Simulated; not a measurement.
# 4 guesses for NaSmBr3 and where they end

The calculation used DFT PBE, scalar-relativistic, plane waves, PAW, and for the lanthanide a 4f-in-core norm-conserving potential. Settings: cutoff 690 eV, Γ-centred meshes spaced at most about 0.3 Å⁻¹, and about 0.25 Å⁻¹ or finer for metals (2π included), Gaussian smearing. No spin polarisation in the final relaxations.

Each guess was relaxed in cell and atoms at zero pressure, within the symmetry of its start. Temperature and zero-point effects are left out. Coordination counts Br atoms around Na and Sm (those within 1.25 times the shortest such distance or 1.15 times the sum of covalent radii, 1.27 where that leaves under three; the shortest distance is added where it exceeds 1.18 times the sum of covalent radii).

| guess | made from | start group | V start (Å³/atom) | end group | V end (Å³/atom) | coordination at the end | gap on mesh (eV) | E over the lowest end (meV/atom) |
| --- | --- | --- | --- | --- | --- | --- | --- | --- |
| 1 | random cell | P-62m | 37.2 | P-62m | 55.9 | Na 3, Sm 6 | 0 | 1133 |
| 2 | RbNbO3 type | P4mm | 24.4 | P4mm | 35.8 | Na 5, Sm 4 | 0 | 112 |
| 3 | NaTaO3 type | Pm-3m | 28.5 | Pm-3m (cubic perovskite) | 37.6 | Na 12 from 4.1 Å, Sm 6 | 0 | 0 |
| 4 | CsSnCl3 type | Pm-3m | 30.2 | ? | ? | ? | ? | ? |

Guess 4 as it starts:

```cif
data_structure
_symmetry_space_group_name_H-M 'Pm-3m'
_symmetry_Int_Tables_number 221
_cell_length_a 5.3271
_cell_length_b 5.3271
_cell_length_c 5.3271
_cell_angle_alpha 90.000
_cell_angle_beta 90.000
_cell_angle_gamma 90.000
_cell_volume 151.17
loop_
_atom_site_label
_atom_site_type_symbol
_atom_site_symmetry_multiplicity
_atom_site_Wyckoff_symbol
_atom_site_fract_x
_atom_site_fract_y
_atom_site_fract_z
_atom_site_occupancy
Na1 Na 1 b 0.50000 0.50000 0.50000 1
Sm1 Sm 1 a 0.00000 0.00000 0.00000 1
Br1 Br 3 c 0.50000 0.50000 0.00000 1
```

**Question.** Predict the end of this guess and its energy over the lowest end.

**Answer.** It ends in the cubic perovskite type, space group Pm-3m (No. 221), with a = 5.263 Å, 29.2 Å³/atom and no gap. It lies 0.42 eV/atom over the lowest end, above guess 2 and below guess 1. Counting Br atoms around Na and Sm, this end has Na 6, Sm 12 and the lowest (guess 3) has Na 12 from 4.1 Å, Sm 6.

```
Na Sm Br
1.0
     5.26348    0.00000    0.00000
     0.00000    5.26348    0.00000
     0.00000    0.00000    5.26348
Na Sm Br
1 1 3
Cartesian
  2.6317 2.6317 2.6317
  0.0000 0.0000 0.0000
  2.6317 2.6317 0.0000
  0.0000 2.6317 2.6317
  2.6317 0.0000 2.6317
```

The zero of energy is the elements' standard structures at the same level; no fitted shifts are applied. The references include crystalline Br.

**Question.** Is the lowest end bound against the elements?

**Answer.** Yes: its formation energy is −1.39 eV/atom. Whether it is stable depends on the other phases of the system, which aren't compared here.

No dispersion correction is applied, so the spacing and binding between layers, chains or molecules are poorly described (P-62m), and this can change margins and order among such cells. In Pm-3m at 37.6 Å³/atom, P4mm, Pm-3m at 29.2 Å³/atom, P-62m an odd number of valence electrons (the lanthanide is held trivalent, its 4f shell in the core) allows no gap without spin; another valence of the lanthanide, a larger cell or a magnetic state could open one. A magnetic state wasn't ruled out in cells without spin, among them P4mm, Pm-3m at 29.2 Å³/atom, P-62m. The reference form of Br is held partly by dispersion forces, which this level lacks. Cells relaxed within their symmetry can be saddle points. A lower structure may well exist outside this small set. Some types were kept out of the candidates beforehand, so the set may lack a known form.

The lanthanide is trivalent by construction, without f bands, f moments or other valences. The reference runs of the other elements, and any phases without the lanthanide, used 420 eV, which shifts energies against them by under 10 meV/atom. The lanthanide's reference is the lowest of its hcp, dhcp and fcc cells.

Cost: 4 of the runs behind this (PBE cell relaxation; inputs of 5 atoms) needed 2.7 to 12 min of wall time each, on one thread of Intel Xeon at 2.5 GHz (Skylake/Cascade Lake). Launch command: `dft run input.yaml --threads 1 --pin off --max-ram 2560MiB --backend cpu --events-out ev --progress --plain --runs-dir out`. The hosts were shared, so the times are rough. The program was a development build.
